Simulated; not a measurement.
## Levels of theory on RbAcSe₂ (NaFeO2-type start)

The compound was started in one structure type and brought to zero pressure at each level (plane-wave PAW code unnamed, Gaussian smearing of 0.05 eV, scalar-relativistic unless SOC, spin–orbit coupling, is named).

The start came from a table of structure types; no claim is made that the compound takes it.

The cell at LDA (neighbours within 15 % of each site's shortest distance, so a longer bond may be listed from one end only): Symmetry: R-3m, No. 166, trigonal system. The conventional cell has a = 4.507 Å, b = 4.507 Å, c = 23.170 Å, α = 90.00°, β = 90.00°, γ = 120.00°. Rb (site symmetry -3m) has 6 Se at 3.42 Å as nearest neighbours. Ac (site symmetry -3m) is surrounded by 6 Se at 3.08 Å. Se (site symmetry 3m) has 3 Ac at 3.08 Å and 3 Rb at 3.42 Å as nearest neighbours.

```csv
level,cutoff (eV),k-mesh,final group,a (Å),c (Å),V (Å³/atom),gap (eV),B0 (GPa),E_f (eV/atom)
LDA,600,6×6×6,R-3m,4.507,23.170,33.97,2.26,35,-1.79
r²SCAN,600,6×6×6,R-3m,4.604,23.961,36.65,2.91,31,-2.10
```

Question: Estimate the row for PBEsol (600 eV, 6×6×6 mesh).

Answer: final group R-3m, a (Å) 4.547, c (Å) 23.648, V (Å³/atom) 35.28, gap (eV) 2.37, B0 (GPa) 31, E_f (eV/atom) -1.77.

Question: Estimate the row for PBE (600 eV, 6×6×6 mesh).

Answer: final group R-3m, a (Å) 4.616, c (Å) 24.118, V (Å³/atom) 37.09, gap (eV) 2.52, B0 (GPa) 28, E_f (eV/atom) -1.81.

Volumes against PBE: LDA −8.4 %, PBEsol −4.9 %, r²SCAN −1.2 %. LDA < PBEsol < PBE is the usual order of volumes: a stronger gradient correction lowers the energy of inhomogeneous, expanded densities and so lengthens the bonds (here 3.0 % in length from LDA to PBE, a third of the change in volume). Of these two, the larger cell is the softer: stretching the LDA crystal to the PBE volume along its own (Murnaghan) curve would take its modulus to B0 (V0/V)^B0′ = 35 × (33.97/37.09)^5.0 = 23 GPa, against 28 GPa found, so volume alone would soften it more than is found. r²SCAN widens the gap by 0.39 eV over PBE, as meta-GGAs in the generalised Kohn–Sham scheme often do. The formation energy spans 0.33 eV/atom over the functionals (r²SCAN lowest, PBEsol highest); the spread holds the functional's effect on the elements as well as on the compound.

The heavy elements are treated without spin–orbit coupling. The PAW datasets were made for PBE. The gaps are differences of one-electron levels. E_f is the formation energy from the elements run alike, at 0 K, without zero-point energy or dispersion between the molecules, chains or layers of the solid elements; it is good to about 0.01 eV/atom as a calculation.

All runs used the PAW datasets of the set soft_2.

Timing: 24 of the runs behind this (inputs of 4 atoms) took 37 to 83 s of wall time each (median 46 s), on 2 to 4 threads of Arm Neoverse N1 or Arm Neoverse V1 (where recorded). For example: LDA fixed-volume relaxation (4 runs), 37 to 41 s each on 4 threads; PBEsol fixed-volume relaxation (4 runs), 43 to 51 s each on 4 threads; PBE fixed-volume relaxation (7 runs), 41 to 53 s each on 2 threads; PBEsol single point, 47 s on 4 threads; r2SCAN single point, 66 s on 4 threads; r2SCAN fixed-volume relaxation (5 runs), 72 to 83 s each on 4 threads. Each time covers all that its run computed. Some hosts were shared, so the times are rough. The program was a development build.
